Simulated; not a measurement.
A relaxation computed with an electronic-structure code, from input to last step.

```yaml
crystal:
  lattice:
    - [-1.6304502741, 1.6304502741, 3.9996983287]
    - [1.6304502741, -1.6304502741, 3.9996983287]
    - [1.6304502741, 1.6304502741, -3.9996983287]
  atoms:
    - { symbol: Mg, position: [0.0, 0.0, 0.0] }
    - { symbol: Cu, position: [0.665, 0.665, 0.0] }
    - { symbol: Cu, position: [0.335, 0.335, 0.0] }
basis:
  ecutwfc: 420
kpoints:
  mp_grid: { grid: [8, 8, 8] }
hamiltonian:
  xc: pbe
scf:
  occupations: { method: gaussian, width: 0.1 }
  lower_state_search: "off"
output:
  forces: true
  stress: true
  eigenvalues: true
relax:
  adjacent_minimum: "off"
  f_tol: 0.04
  max_steps: 70
  cell: { stress_tol: 0.4 }
```

```bash
dft run input.yaml --threads 1 --pin off --max-ram 2560MiB --backend cpu --events-out ev --progress --plain --runs-dir out
```

Method: DFT PBE, scalar-relativistic, plane waves, PAW.

Of 10 frames 9 are shown, positions in Å and forces in eV/Å; the SCF threshold varies from step to step. Steps run on the plane waves of an earlier cell, with a Pulay correction in the pressure. The basis is chosen afresh for the last frame, the zero of the energies, and at times for earlier ones too; energy and pressure step there, also at an unchanged geometry. The mark taken_back stands on steps that the optimiser undid.

```xyz
3
Lattice="-1.6304 1.6304 3.9997 1.6304 -1.6304 3.9997 1.6304 1.6304 -3.9997" Properties=species:S:1:pos:R:3:forces:R:3 pbc="T T T" step=1 free_energy_over_end_meV_per_atom=43.16 pressure_GPa=1.52
Mg    0.0000    0.0000    0.0000    0.0000    0.0000    0.0000
Cu    0.0000    0.0000    5.3196    0.0000    0.0000    0.4277
Cu    0.0000    0.0000    2.6798    0.0000    0.0000   -0.4277
3
Lattice="-1.6200 1.6200 4.0758 1.6200 -1.6200 4.0758 1.6200 1.6200 -4.0758" Properties=species:S:1:pos:R:3:forces:R:3 pbc="T T T" step=2 free_energy_over_end_meV_per_atom=29.33 pressure_GPa=0.50
Mg    0.0000    0.0000    0.0000    0.0000    0.0000    0.0000
Cu    0.0000    0.0000    5.4430    0.0000    0.0000    0.3546
Cu    0.0000    0.0000    2.7087    0.0000    0.0000   -0.3546
3
Lattice="-1.5556 1.5556 4.2708 1.5556 -1.5556 4.2708 1.5556 1.5556 -4.2708" Properties=species:S:1:pos:R:3:forces:R:3 pbc="T T T" step=3 free_energy_over_end_meV_per_atom=8.93 pressure_GPa=4.19
Mg    0.0000    0.0000    0.0000    0.0000    0.0000    0.0000
Cu    0.0000    0.0000    5.8253    0.0000    0.0000   -0.1708
Cu    0.0000    0.0000    2.7164    0.0000    0.0000    0.1708
3
Lattice="-1.5800 1.5800 4.3177 1.5800 -1.5800 4.3177 1.5800 1.5800 -4.3177" Properties=species:S:1:pos:R:3:forces:R:3 pbc="T T T" step=4 free_energy_over_end_meV_per_atom=1.58 pressure_GPa=-0.18
Mg    0.0000    0.0000    0.0000    0.0000    0.0000    0.0000
Cu    0.0000    0.0000    5.8700    0.0000    0.0000    0.0246
Cu    0.0000    0.0000    2.7653    0.0000    0.0000   -0.0246
3
Lattice="-1.5701 1.5701 4.3724 1.5701 -1.5701 4.3724 1.5701 1.5701 -4.3724" Properties=species:S:1:pos:R:3:forces:R:3 pbc="T T T" step=5 free_energy_over_end_meV_per_atom=0.75 pressure_GPa=-0.07
Mg    0.0000    0.0000    0.0000    0.0000    0.0000    0.0000
Cu    0.0000    0.0000    5.9560    0.0000    0.0000   -0.0101
Cu    0.0000    0.0000    2.7889    0.0000    0.0000    0.0101
3
Lattice="-1.5701 1.5701 4.3724 1.5701 -1.5701 4.3724 1.5701 1.5701 -4.3724" Properties=species:S:1:pos:R:3:forces:R:3 pbc="T T T" step=6 free_energy_over_end_meV_per_atom=0.36 pressure_GPa=0.05
Mg    0.0000    0.0000    0.0000    0.0000    0.0000    0.0000
Cu    0.0000    0.0000    5.9560    0.0000    0.0000   -0.0107
Cu    0.0000    0.0000    2.7889    0.0000    0.0000    0.0107
3
Lattice="-1.5662 1.5662 4.3996 1.5662 -1.5662 4.3996 1.5662 1.5662 -4.3996" Properties=species:S:1:pos:R:3:forces:R:3 pbc="T T T" step=7 free_energy_over_end_meV_per_atom=0.11 pressure_GPa=-0.03
Mg    0.0000    0.0000    0.0000    0.0000    0.0000    0.0000
Cu    0.0000    0.0000    5.9934    0.0000    0.0000   -0.0004
Cu    0.0000    0.0000    2.8058    0.0000    0.0000    0.0004
3
Lattice="-1.5543 1.5543 4.4721 1.5543 -1.5543 4.4721 1.5543 1.5543 -4.4721" Properties=species:S:1:pos:R:3:forces:R:3 pbc="T T T" step=8 free_energy_over_end_meV_per_atom=0.54 pressure_GPa=-0.03 taken_back
Mg    0.0000    0.0000    0.0000    0.0000    0.0000    0.0000
Cu    0.0000    0.0000    6.0973    0.0000    0.0000   -0.0092
Cu    0.0000    0.0000    2.8470    0.0000    0.0000    0.0092
3
Lattice="-1.5629 1.5629 4.4176 1.5629 -1.5629 4.4176 1.5629 1.5629 -4.4176" Properties=species:S:1:pos:R:3:forces:R:3 pbc="T T T" step=10 free_energy_over_end_meV_per_atom=0.00 pressure_GPa=0.00
Mg    0.0000    0.0000    0.0000    0.0000    0.0000    0.0000
Cu    0.0000    0.0000    6.0185    0.0000    0.0000    0.0024
Cu    0.0000    0.0000    2.8168    0.0000    0.0000   -0.0024
```

The start puts this composition into another compound's structure type, which needn't suit it. At the end the space group is I4/mmm (tolerance 0.05 Å).

The run took 49 s on 1 thread of Arm Neoverse V1 (shared host), peak memory 0.36 GiB.

The k mesh is coarse.